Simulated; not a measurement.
# MoF6: the cost of one run

Method: DFT PBE, scalar-relativistic, plane waves, PAW.

### Step 1. The system as given

It takes space group Fm-3m (No. 225, cubic). Conventional cell: a = 7.156 Å, b = 7.156 Å, c = 7.156 Å, α = 90.00°, β = 90.00°, γ = 90.00°. Around Mo (site symmetry m-3m) lie 12 F at 2.53 Å. F (site symmetry mmm) has 2 Mo at 2.53 Å and 8 F at 2.53 Å as nearest neighbours.

Structure file:

```
CELL_PARAMETERS angstrom
0.00000 3.57800 3.57800
3.57800 0.00000 3.57800
3.57800 3.57800 0.00000
ATOMIC_POSITIONS crystal
Mo 0.00000 0.00000 0.00000
F 0.50000 0.50000 0.00000
F 0.50000 0.00000 0.50000
F 0.00000 0.00000 0.50000
F 0.00000 0.50000 0.00000
F 0.00000 0.50000 0.50000
F 0.50000 0.00000 0.00000
```

Recipe of the guess: species swapped into a database cell of Zn6Mo (Fm-3m, No. 225), with F on the Zn sites. Lengths come from tabulated atomic sizes and are only a guess.

### Step 2. A first look at the guess

File input.yaml:

```yaml
crystal:
  lattice:
    - [0.0, 3.5780027, 3.5780027]
    - [3.5780027, 0.0, 3.5780027]
    - [3.5780027, 3.5780027, 0.0]
  atoms:
    - { symbol: Mo, position: [0.0, 0.0, 0.0], spin: 1.0 }
    - { symbol: F, position: [0.5, 0.5, 0.0] }
    - { symbol: F, position: [0.5, 0.0, 0.5] }
    - { symbol: F, position: [0.0, 0.0, 0.5] }
    - { symbol: F, position: [0.0, 0.5, 0.0] }
    - { symbol: F, position: [0.0, 0.5, 0.5] }
    - { symbol: F, position: [0.5, 0.0, 0.0] }
basis:
  ecutwfc: 420
kpoints:
  mp_grid: { grid: [4, 4, 4] }
hamiltonian:
  xc: pbe
scf:
  occupations: { method: gaussian, width: 0.1 }
  lower_state_search: "off"
output:
  forces: true
  stress: true
  eigenvalues: true
  populations: true
magnetization:
  spin_polarized: true
```

Run with:

```bash
$ dft run input.yaml --threads 1 --pin off --max-ram 2048MiB --backend cpu --events-out ev --progress --plain --runs-dir out
```

Q: Estimate wall time and peak memory on 1 thread of Arm Neoverse V1, shared host.

About 7.9 s, with a peak of 0.34 GiB.
